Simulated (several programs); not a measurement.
LaYN₂ (ordering on wurtzite) from semi-empirical methods to plane-wave DFT

LaYN₂ as one 8-atom ordering (Pmc2_1) on the wurtzite lattice, relaxed with r2SCAN in the unnamed code, was computed with several methods. It is orthorhombic, Pmc2_1 (No. 26); conventional cell a = 4.057 Å, b = 7.187 Å, c = 5.347 Å, 19.49 Å³ an atom. Around Y lie 4 N at 2.27–2.34 Å; around La lie 5 N at 2.41–2.84 Å; around N lie 2 Y at 2.27–2.32 Å and 2 La at 2.41 Å; around N lie 2 Y at 2.34 Å and 3 La at 2.51–2.84 Å. The calculation is spin-unpolarised, and the structure need not be a phase that has been made.

Space group Pmc2_1 (No. 26). a = 4.057 Å, b = 7.187 Å, c = 5.347 Å, α = 90.00°, β = 90.00°, γ = 90.00°
```
atom  site  symmetry       x       y       z
   Y    2a       m..  0.0000  0.3418  0.0344
  La    2b       m..  0.5000  0.8297  0.0419
   N    2a       m..  0.0000  0.3456  0.6000
   N    2b       m..  0.5000  0.8171  0.5736
```

Gaps and times are for a single point on this cell; volume and bulk modulus come from each method's own relaxation or energy curve at fixed shape, which is too stiff where a cell has free coordinates or axes. Times are rough, from shared hosts (Arm Neoverse V1; Arm Neoverse V2). A dagger marks a closed or tiny gap in a crystal that DFT finds insulating: a failure of the method or a wrong SCF state. A double dagger marks a value from a curve with shape and coordinates held. PM6 (MOPAC), PM7 (MOPAC), GFN1-xTB (tblite) treat a cluster of cells at its zone centre, which samples few k points: where these miss a band edge, the gap comes out too large for that reason alone. Gaps from k meshes are read at a limited set of points (mesh, symmetry points, PBE's band edges), so each method's own least gap may be somewhat smaller. xTB and the PM methods were fitted mostly to molecules, and can miss a solid's gap by electronvolts. Times of the plane-wave rungs are withheld (a dash), since they come from other jobs, hosts and meshes; the meshes of hybrids and Hartree-Fock don't converge their gaps to the digits shown. d marks a direct gap, i an indirect one (no mark: not told apart), a dash a value that wasn't computed or didn't pass its checks.

```
                          method              kind  gap (eV)  own volume (Å³/atom)  bulk modulus (GPa)  atoms computed  processor time
light PBE (260 eV, its own mesh)  light plane-wave    1.51 i                     –                   –               8           3.4 s
               GFN1-xTB (tblite)     tight binding     0.01†                     –                   –         cluster               –
                     PM6 (MOPAC)    semi-empirical      3.52                     –                   –         cluster               –
                     PM7 (MOPAC)    semi-empirical      3.80                     –                   –         cluster               –
                             PBE         semilocal    1.58 i                 19.76                108‡               8               –
                          r2SCAN         semilocal    1.92 i                 19.49                116‡               8               –
                         PBE+SOC         semilocal    1.54 i                     –                   –               8               –
                           HSE06            hybrid    2.59 i                     –                   –               8               –
                            PBE0            hybrid    3.28 i                     –                   –               8               –
```

Against HSE06 (2.59 eV) and with closed or daggered gaps left aside, the nearest gap at the points sampled is that of r2SCAN (-0.67 eV) and the farthest that of PM7 (MOPAC) (+1.21 eV). HSE06 is only a yardstick of convenience, and nearness to it can be luck.

Runs without a result: GFN2-xTB (tblite) (single point), GLLB-SC (GPAW) (single point).

Only the rows marked +SOC include spin-orbit coupling.
